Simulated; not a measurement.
# A free layer of GdBi

One table from this session's results is given with a row withheld; the runs are named, their logs left out.

Computed with an electronic-structure code (DFT PBE+U+D3(BJ), scalar-relativistic, plane waves, PAW, unless a step's input says otherwise).

## The system as given

Symmetry: P4/mmm, No. 123, tetragonal system. Conventional cell: a = 4.341 Å, b = 4.341 Å, c = 28.000 Å, α = 90.00°, β = 90.00°, γ = 90.00°. Around Gd (site symmetry 4/mmm) lie 4 Bi at 3.07 Å. Around Bi (site symmetry 4/mmm) lie 4 Gd at 3.07 Å.

Structure file:

```cif
data_structure
_symmetry_space_group_name_H-M 'P 1'
_symmetry_Int_Tables_number 1
_cell_length_a 4.3411
_cell_length_b 4.3411
_cell_length_c 28.0000
_cell_angle_alpha 90.000
_cell_angle_beta 90.000
_cell_angle_gamma 90.000
_cell_volume 527.67
loop_
_atom_site_label
_atom_site_type_symbol
_atom_site_fract_x
_atom_site_fract_y
_atom_site_fract_z
_atom_site_occupancy
Gd1 Gd 0.00000 0.00000 0.50001 1
Bi1 Bi 0.50000 0.50000 0.49999 1
```

The sheet was relaxed beforehand at this level: -21729.2908 eV a cell, work function 3.32 eV.

The first run:

The sheet is isolated along c: the input cuts the Coulomb interaction between periodic copies.

File input.yaml:

```yaml
crystal:
  lattice:
    - [4.4279570564, 0.0, 0.0]
    - [0.0, 4.341134369, 0.0]
    - [0.0, 0.0, 28.0]
  atoms:
    - { symbol: Gd, position: [0.0, 0.0, 0.5000069812], spin: 7.78 }
    - { symbol: Bi, position: [0.5, 0.5, 0.4999930188] }
  periodic: [true, true, false]
basis:
  ecutwfc: 420
kpoints:
  mp_grid: { grid: [10, 10, 1] }
  band_path:
    path:
      - [0, 0, 0]
      - [0.5, 0, 0]
      - [0.5, 0.5, 0]
      - [0, 0.5, 0]
      - [0, 0, 0]
      - [0.5, 0.5, 0]
    npoints: 8
hamiltonian:
  xc: pbe
  dispersion: d3bj
  hubbard: { sites: [{ species: Gd, l: f, u_eff: 6.0 }] }
scf:
  occupations: { method: gaussian, width: 0.1 }
  lower_state_search: "off"
output:
  forces: true
  stress: true
  eigenvalues: true
  populations: true
  write_density: true
  write_potential: true
  elf: true
  volumetric_format: npy
magnetization:
  spin_polarized: true
relax:
  adjacent_minimum: "off"
  f_tol: 0.01
  max_steps: 40
```

Started as:

```sh
$ dft run input.yaml --threads 4 --pin off --max-ram 10240MiB --backend cpu --events-out ev --progress --plain --runs-dir out
```

Among the steps run: +2 % Strain along x, y held; Strain along x, y held: -2 %; +5 % Strain along x, y held.

One table of the session follows, with a row left open; its other results are not shown here.

It belongs to the step «The sheet under strain along x, y held». 

| strain (%) | energy (meV/cell) |
| --- | --- |
| -2 | 11.4 |
| 0 | 0.0 |
| +2 | ? |
| +5 | 62.2 |

Q: Estimate the row for strain (%) = +2 from the others.

Worked estimate for «energy (meV/cell)». A straight line through the neighbours (0, 0.0) and (5, 62.2) gives 0.0 + (62.2 − 0.0) × (2 − 0) / (5 − 0) = 24.9; a parabola fitted to 3 rows on both sides gives 9.3.

As computed: energy (meV/cell): 10.4. In «energy (meV/cell)» the line misses by +14.5 and the parabola by -1.1.

Caveats from the session: Atoms relax at each strain within the cell's symmetry; the sheet stays flat, and buckling was not tested. Other magnetic orders or occupations could lie lower; they were not searched in full. Warnings in the runs' records: xc potential rough in thin density, filled band counts differ across k points, structure snapped to symmetry, stress scf threshold loose.

Wall-clock times with 2 atoms in the input, where recorded: PBE+U+D3(BJ) relaxation (3 runs), 39 to 41 s each; PBE+U+D3(BJ) cell relaxation, 71 s. They ran on 4 threads of Arm Neoverse V1. Each time covers all that its run computed. The hosts were shared, and the program was a development build.
